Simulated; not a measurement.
GeP3: input and output

Input file of the program:

```yaml
crystal:
  lattice:
    - [3.646576, 2.105351, 3.226062]
    - [-3.646576, 2.105351, 3.226062]
    - [0.0, -4.210701, 3.226062]
  atoms:
    - { symbol: Ge, position: [0.2755, 0.2755, 0.2755] }
    - { symbol: Ge, position: [0.7245, 0.7245, 0.7245] }
    - { symbol: P, position: [0.7963, 0.2414, 0.7963] }
    - { symbol: P, position: [0.7963, 0.7963, 0.2414] }
    - { symbol: P, position: [0.2414, 0.7963, 0.7963] }
    - { symbol: P, position: [0.2037, 0.7586, 0.2037] }
    - { symbol: P, position: [0.7586, 0.2037, 0.2037] }
    - { symbol: P, position: [0.2037, 0.2037, 0.7586] }
  symmetry: { tolerance: 0.0003 }
kpoints:
  mp_grid: { grid: [7, 7, 7], shift: [0, 0, 0] }
  band_path:
    path:
      - [0.0, 0.0, 0.0]
      - [0.5, 0.5, 0.5]
      - [0.5494026, 0.4505974, 0.5]
      - [0.5, -0.4505974, 0.4505974]
      - [0.5, 0.0, 0.0]
      - [0.0, 0.0, 0.0]
      - [0.4752987, -0.4752987, 0.0]
      - [0.5247013, 0.0, 0.4752987]
      - [0.5, 0.0, 0.5]
      - [0.0, 0.0, 0.0]
    npoints: 6
magnetization:
  spin_polarized: false
scf:
  occupations: { method: fermi_dirac, width: 0.0691 }
  lower_state_search: "off"
  max_iter: 200
hamiltonian:
  pseudopotentials: { kind: paw }
  xc: r2scan
basis:
  ecutwfc: 500
  fft_grid_basis: typed
output:
  forces: true
  stress: true
  eigenvalues: true
  bader: true
  populations: true
  elf: true
  write_potential: true
  volumetric_format: npy
  dos:
    e_range: [-12, 8]
    de: 0.05
    projected: { site_lists: { Ge: [Ge], P: [P] } }
checkpoint:
  read: saved_state
```

The run starts from an earlier solution of this cell. 

Parts of the output:

```
Warning: crystal.lattice misses the space group found at crystal.symmetry.tolerance 3.0e-4 in a digit that the deck types, which is why this is a warning: making the lattice exact moves one of its numbers by a whole unit of that number's last typed decimal, or more. The operation that it misses by the most changes a squared length by the fraction 8.17e-7.
Pseudopotentials: kind: paw
Pseudopotential: Ge, paw, valence charge 14, recommended cutoff 500 eV (meta_gga), Ge.paw
Pseudopotential: P, paw, valence charge 5, recommended cutoff 500 eV (meta_gga), P.paw
Functional definition: r2SCAN
  exchange = r2scan_x(k0 = k0, k1 = k1, a1 = a1)
  correlation = r2scan_c
Crystal: 8 atoms, lattice volume = 148.605 Å³
Basis set: ecut = 500 eV, 3755 PW (Γ), exchange–correlation on 160×160×160 points (64 copies of the dense FFT grid, shifted against one another)
Bands: 37, of which v1, the nominal top of the filled ones, is band 29 counted from 1 (28 counted from 0)
Symmetry: 12 space group operations
Space group: R-3m (ITA 166), of the structure as read, at distance tolerance 1.6e-3 Å
k-points: 44 of 343
Initial density: read from a saved state, or passed on in memory by an earlier SCF of this step, an earlier step, the calling program or the single point that the run made first
Functional: x = r2scan, c = r2scan; τ floored in thin density (d = 2e-4 eV/Å³)
Free energy (F): -13160.1592 eV
Harris-Foulkes:  -13160.1592 eV  (|F-HF|=1.31e-8)
Internal energy: -13160.1349 eV  (E = F + TS)
E sigma→0 (E₀):  -13160.1470 eV
Entropy (-TS):   -0.0243 eV (-3.034 meV/atom)
Fermi energy:    8.6020 eV
--- Per-component energies (eV) ---
  E_band       = -264.8306
  E_kinetic    = 641.8378
  E_local      = -5502.1246  (includes V_loc(G=0)·N_el)
  E_nonlocal   = 1034.2924
  E_hartree    = 2374.7721
  E_xc         = -488.2130
  E_vxc        = -526.6427  (∫ρ·V_xc dr)
  E_paw        = -7517.1463  (= ΣΔE_a)
  E_vpaw       = -687.4095  (= ΣTr[D̂ρ^β])
  E_aug_tail   = 0.0000  (compensation charges beyond the density's cutoff)
  E_vtau       = 25.6726  (kinetic-family band-sum trace: ∫τ·v_τ [+ j·A + Jᵃ·Aᵃ] dr)
  E_ewald      = -3700.8368
  E_core_change = -2.7166  (= ΣΔE_core)
  E_smearing   = -0.0243  (= −TS)
--- Forces (eV/Å), atoms counted from 1 ---
  atom   1  Ge     0.0000     0.0000    -0.2041
  atom   2  Ge     0.0000     0.0000     0.2041
  atom   3  P     -0.8457     0.4883    -0.5694
  atom   4  P      0.0000    -0.9765    -0.5694
  atom   5  P      0.8457     0.4883    -0.5694
  atom   6  P      0.8457    -0.4883     0.5694
  atom   7  P     -0.8457    -0.4883     0.5694
  atom   8  P      0.0000     0.9765     0.5694
--- Stress (GPa, compression-positive) ---
        0.0362       0.0000       0.0000
        0.0000       0.0362       0.0000
        0.0000       0.0000       1.6693
  P = ⅓ Tr σ = 0.5806 GPa (5.806 kbar)
```

Origin: a known structure type with other elements, at an estimated volume, so it need not be a known compound.

The run behind this (8 atoms in its input) took 3.3 min on one thread (processor not recorded). The program was a development build.
